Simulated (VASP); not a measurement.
# SiC: parallel tempering

SiC, F-43m (no. 216), 32 atoms in the cell. PBE, parallel tempering; PAW potentials Si, C (PBE set).

Ensemble: parallel tempering; Forces from: machine-learned force field; Force field trained on: 32 atoms, 2x2x2 mesh; Temperatures (K): 400, 420, 441, 463; Steps between swap attempts: 20.

## Input

01/INCAR:
```
ML_LMLFF = .TRUE.
ML_MODE = run
ML_OUTBLOCK = 10
IBRION = 0
ISYM = 0
ISIF = 2
NSW = 20000
POTIM = 1.0
MDALGO = 3
LANGEVIN_GAMMA = 10 10
RANDOM_SEED = 624806 0 0
IMAGES = 4
LTEMPER = .TRUE.
NTEMPER = 20
TEBEG = 400
TEEND = 400
```

02/INCAR:
```
ML_LMLFF = .TRUE.
ML_MODE = run
ML_OUTBLOCK = 10
IBRION = 0
ISYM = 0
ISIF = 2
NSW = 20000
POTIM = 1.0
MDALGO = 3
LANGEVIN_GAMMA = 10 10
RANDOM_SEED = 624807 0 0
IMAGES = 4
LTEMPER = .TRUE.
NTEMPER = 20
TEBEG = 420
TEEND = 420
```

03/INCAR:
```
ML_LMLFF = .TRUE.
ML_MODE = run
ML_OUTBLOCK = 10
IBRION = 0
ISYM = 0
ISIF = 2
NSW = 20000
POTIM = 1.0
MDALGO = 3
LANGEVIN_GAMMA = 10 10
RANDOM_SEED = 624808 0 0
IMAGES = 4
LTEMPER = .TRUE.
NTEMPER = 20
TEBEG = 441
TEEND = 441
```

04/INCAR:
```
ML_LMLFF = .TRUE.
ML_MODE = run
ML_OUTBLOCK = 10
IBRION = 0
ISYM = 0
ISIF = 2
NSW = 20000
POTIM = 1.0
MDALGO = 3
LANGEVIN_GAMMA = 10 10
RANDOM_SEED = 624809 0 0
IMAGES = 4
LTEMPER = .TRUE.
NTEMPER = 20
TEBEG = 463
TEEND = 463
```

INCAR:
```
SYSTEM = SiC
  IBRION = 0
  IMAGES = 4
  ISIF = 2
  ISYM = 0
  LANGEVIN_GAMMA = 10 10
  LTEMPER = .True.
  MDALGO = 3
  ML_LMLFF = .True.
  ML_MODE = run
  ML_OUTBLOCK = 10
  NSW = 20000
  NTEMPER = 20
  POTIM = 1.0
  RANDOM_SEED = 624806 0 0
  TEBEG = 400
  TEEND = 400
```

KPOINTS:
```
k-points
0
Gamma
  1 1 1
```

01/POSCAR:
```
SiC
1.0
    0.0000000000      4.3580000000      4.3580000000
    4.3580000000      0.0000000000      4.3580000000
    8.7160000000      8.7160000000      0.0000000000
Si C
16 16
Direct
    0.0000000000      0.0000000000      0.0000000000
    0.0000000000      0.0000000000      0.2500000000
    0.0000000000      0.0000000000      0.5000000000
    0.0000000000      0.0000000000      0.7500000000
    0.0000000000      0.5000000000      0.0000000000
    0.0000000000      0.5000000000      0.2500000000
    0.0000000000      0.5000000000      0.5000000000
    0.0000000000      0.5000000000      0.7500000000
    0.5000000000      0.0000000000      0.0000000000
    0.5000000000      0.0000000000      0.2500000000
    0.5000000000      0.0000000000      0.5000000000
    0.5000000000      0.0000000000      0.7500000000
    0.5000000000      0.5000000000      0.0000000000
    0.5000000000      0.5000000000      0.2500000000
    0.5000000000      0.5000000000      0.5000000000
    0.5000000000      0.5000000000      0.7500000000
    0.3750000000      0.3750000000      0.1875000000
    0.3750000000      0.3750000000      0.4375000000
    0.3750000000      0.3750000000      0.6875000000
    0.3750000000      0.3750000000      0.9375000000
    0.3750000000      0.8750000000      0.1875000000
    0.3750000000      0.8750000000      0.4375000000
    0.3750000000      0.8750000000      0.6875000000
    0.3750000000      0.8750000000      0.9375000000
    0.8750000000      0.3750000000      0.1875000000
    0.8750000000      0.3750000000      0.4375000000
    0.8750000000      0.3750000000      0.6875000000
    0.8750000000      0.3750000000      0.9375000000
    0.8750000000      0.8750000000      0.1875000000
    0.8750000000      0.8750000000      0.4375000000
    0.8750000000      0.8750000000      0.6875000000
    0.8750000000      0.8750000000      0.9375000000
```

02/POSCAR:
```
SiC
1.0
    0.0000000000      4.3580000000      4.3580000000
    4.3580000000      0.0000000000      4.3580000000
    8.7160000000      8.7160000000      0.0000000000
Si C
16 16
Direct
    0.0000000000      0.0000000000      0.0000000000
    0.0000000000      0.0000000000      0.2500000000
    0.0000000000      0.0000000000      0.5000000000
    0.0000000000      0.0000000000      0.7500000000
    0.0000000000      0.5000000000      0.0000000000
    0.0000000000      0.5000000000      0.2500000000
    0.0000000000      0.5000000000      0.5000000000
    0.0000000000      0.5000000000      0.7500000000
    0.5000000000      0.0000000000      0.0000000000
    0.5000000000      0.0000000000      0.2500000000
    0.5000000000      0.0000000000      0.5000000000
    0.5000000000      0.0000000000      0.7500000000
    0.5000000000      0.5000000000      0.0000000000
    0.5000000000      0.5000000000      0.2500000000
    0.5000000000      0.5000000000      0.5000000000
    0.5000000000      0.5000000000      0.7500000000
    0.3750000000      0.3750000000      0.1875000000
    0.3750000000      0.3750000000      0.4375000000
    0.3750000000      0.3750000000      0.6875000000
    0.3750000000      0.3750000000      0.9375000000
    0.3750000000      0.8750000000      0.1875000000
    0.3750000000      0.8750000000      0.4375000000
    0.3750000000      0.8750000000      0.6875000000
    0.3750000000      0.8750000000      0.9375000000
    0.8750000000      0.3750000000      0.1875000000
    0.8750000000      0.3750000000      0.4375000000
    0.8750000000      0.3750000000      0.6875000000
    0.8750000000      0.3750000000      0.9375000000
    0.8750000000      0.8750000000      0.1875000000
    0.8750000000      0.8750000000      0.4375000000
    0.8750000000      0.8750000000      0.6875000000
    0.8750000000      0.8750000000      0.9375000000
```

03/POSCAR:
```
SiC
1.0
    0.0000000000      4.3580000000      4.3580000000
    4.3580000000      0.0000000000      4.3580000000
    8.7160000000      8.7160000000      0.0000000000
Si C
16 16
Direct
    0.0000000000      0.0000000000      0.0000000000
    0.0000000000      0.0000000000      0.2500000000
    0.0000000000      0.0000000000      0.5000000000
    0.0000000000      0.0000000000      0.7500000000
    0.0000000000      0.5000000000      0.0000000000
    0.0000000000      0.5000000000      0.2500000000
    0.0000000000      0.5000000000      0.5000000000
    0.0000000000      0.5000000000      0.7500000000
    0.5000000000      0.0000000000      0.0000000000
    0.5000000000      0.0000000000      0.2500000000
    0.5000000000      0.0000000000      0.5000000000
    0.5000000000      0.0000000000      0.7500000000
    0.5000000000      0.5000000000      0.0000000000
    0.5000000000      0.5000000000      0.2500000000
    0.5000000000      0.5000000000      0.5000000000
    0.5000000000      0.5000000000      0.7500000000
    0.3750000000      0.3750000000      0.1875000000
    0.3750000000      0.3750000000      0.4375000000
    0.3750000000      0.3750000000      0.6875000000
    0.3750000000      0.3750000000      0.9375000000
    0.3750000000      0.8750000000      0.1875000000
    0.3750000000      0.8750000000      0.4375000000
    0.3750000000      0.8750000000      0.6875000000
    0.3750000000      0.8750000000      0.9375000000
    0.8750000000      0.3750000000      0.1875000000
    0.8750000000      0.3750000000      0.4375000000
    0.8750000000      0.3750000000      0.6875000000
    0.8750000000      0.3750000000      0.9375000000
    0.8750000000      0.8750000000      0.1875000000
    0.8750000000      0.8750000000      0.4375000000
    0.8750000000      0.8750000000      0.6875000000
    0.8750000000      0.8750000000      0.9375000000
```

04/POSCAR:
```
SiC
1.0
    0.0000000000      4.3580000000      4.3580000000
    4.3580000000      0.0000000000      4.3580000000
    8.7160000000      8.7160000000      0.0000000000
Si C
16 16
Direct
    0.0000000000      0.0000000000      0.0000000000
    0.0000000000      0.0000000000      0.2500000000
    0.0000000000      0.0000000000      0.5000000000
    0.0000000000      0.0000000000      0.7500000000
    0.0000000000      0.5000000000      0.0000000000
    0.0000000000      0.5000000000      0.2500000000
    0.0000000000      0.5000000000      0.5000000000
    0.0000000000      0.5000000000      0.7500000000
    0.5000000000      0.0000000000      0.0000000000
    0.5000000000      0.0000000000      0.2500000000
    0.5000000000      0.0000000000      0.5000000000
    0.5000000000      0.0000000000      0.7500000000
    0.5000000000      0.5000000000      0.0000000000
    0.5000000000      0.5000000000      0.2500000000
    0.5000000000      0.5000000000      0.5000000000
    0.5000000000      0.5000000000      0.7500000000
    0.3750000000      0.3750000000      0.1875000000
    0.3750000000      0.3750000000      0.4375000000
    0.3750000000      0.3750000000      0.6875000000
    0.3750000000      0.3750000000      0.9375000000
    0.3750000000      0.8750000000      0.1875000000
    0.3750000000      0.8750000000      0.4375000000
    0.3750000000      0.8750000000      0.6875000000
    0.3750000000      0.8750000000      0.9375000000
    0.8750000000      0.3750000000      0.1875000000
    0.8750000000      0.3750000000      0.4375000000
    0.8750000000      0.3750000000      0.6875000000
    0.8750000000      0.3750000000      0.9375000000
    0.8750000000      0.8750000000      0.1875000000
    0.8750000000      0.8750000000      0.4375000000
    0.8750000000      0.8750000000      0.6875000000
    0.8750000000      0.8750000000      0.9375000000
```

Commands:
```
cat potpaw_PBE.64/Si/POTCAR potpaw_PBE.64/C/POTCAR > POTCAR
cp ../ML_FF ML_FF
cp ../ML_FF 01/ML_FF
cp ../ML_FF 02/ML_FF
cp ../ML_FF 03/ML_FF
cp ../ML_FF 04/ML_FF
mpirun -np 8 vasp_std > vasp.out
```

## Result

Mean potential energy by target temperature, over all images (they swap their temperatures):

| Target temperature (K) | Mean potential energy (eV/atom) |
|---|---|
| 400 | -7.4885 |
| 420 | -7.4858 |
| 441 | -7.4840 |
| 463 | -7.4802 |

01/OSZICAR:
```
10 T=   181. E= -.23951398E+03 F= -.24026338E+03 E0= -.24026338E+03  EK= 0.74940E+00 SP= 0.00E+00 SK= 0.00E+00
     20 T=   217. E= -.23933009E+03 F= -.24022890E+03 E0= -.24022890E+03  EK= 0.89881E+00 SP= 0.00E+00 SK= 0.00E+00
[... electronic steps left out from here on, one line in 133 kept ...]
     30 T=   205. E= -.23922515E+03 F= -.24007303E+03 E0= -.24007303E+03  EK= 0.84788E+00 SP= 0.00E+00 SK= 0.00E+00
   1460 T=   428. E= -.23808951E+03 F= -.23985996E+03 E0= -.23985996E+03  EK= 0.17705E+01 SP= 0.00E+00 SK= 0.00E+00
   2880 T=   612. E= -.23673510E+03 F= -.23926770E+03 E0= -.23926770E+03  EK= 0.25326E+01 SP= 0.00E+00 SK= 0.00E+00
   4310 T=   394. E= -.23794357E+03 F= -.23957508E+03 E0= -.23957508E+03  EK= 0.16315E+01 SP= 0.00E+00 SK= 0.00E+00
   5730 T=   505. E= -.23696136E+03 F= -.23904889E+03 E0= -.23904889E+03  EK= 0.20875E+01 SP= 0.00E+00 SK= 0.00E+00
   7160 T=   487. E= -.23750631E+03 F= -.23952211E+03 E0= -.23952211E+03  EK= 0.20158E+01 SP= 0.00E+00 SK= 0.00E+00
   8580 T=   414. E= -.23798287E+03 F= -.23969675E+03 E0= -.23969675E+03  EK= 0.17139E+01 SP= 0.00E+00 SK= 0.00E+00
  10010 T=   412. E= -.23736272E+03 F= -.23906819E+03 E0= -.23906819E+03  EK= 0.17055E+01 SP= 0.00E+00 SK= 0.00E+00
  11440 T=   514. E= -.23725025E+03 F= -.23937618E+03 E0= -.23937618E+03  EK= 0.21259E+01 SP= 0.00E+00 SK= 0.00E+00
  12860 T=   422. E= -.23742815E+03 F= -.23917373E+03 E0= -.23917373E+03  EK= 0.17456E+01 SP= 0.00E+00 SK= 0.00E+00
  14290 T=   587. E= -.23728690E+03 F= -.23971333E+03 E0= -.23971333E+03  EK= 0.24264E+01 SP= 0.00E+00 SK= 0.00E+00
  15710 T=   414. E= -.23787072E+03 F= -.23958298E+03 E0= -.23958298E+03  EK= 0.17123E+01 SP= 0.00E+00 SK= 0.00E+00
  17140 T=   479. E= -.23755993E+03 F= -.23953996E+03 E0= -.23953996E+03  EK= 0.19800E+01 SP= 0.00E+00 SK= 0.00E+00
  18560 T=   549. E= -.23734582E+03 F= -.23961741E+03 E0= -.23961741E+03  EK= 0.22716E+01 SP= 0.00E+00 SK= 0.00E+00
  19990 T=   308. E= -.23821669E+03 F= -.23949051E+03 E0= -.23949051E+03  EK= 0.12738E+01 SP= 0.00E+00 SK= 0.00E+00
  20000 T=   389. E= -.23820534E+03 F= -.23981385E+03 E0= -.23981385E+03  EK= 0.16085E+01 SP= 0.00E+00 SK= 0.00E+00
```

Limits: the forces come from a machine-learned force field (ML_FF) trained on 32 atoms, 2x2x2 mesh in a run that isn't shown, not from a calculation at each step; the cell is only 5.0 Å across, so each atom moves in step with near copies of itself.

VASP 6.6.1 took 123 s on 8 cores (Intel Xeon 6975P-C (Granite Rapids)), a shared host.
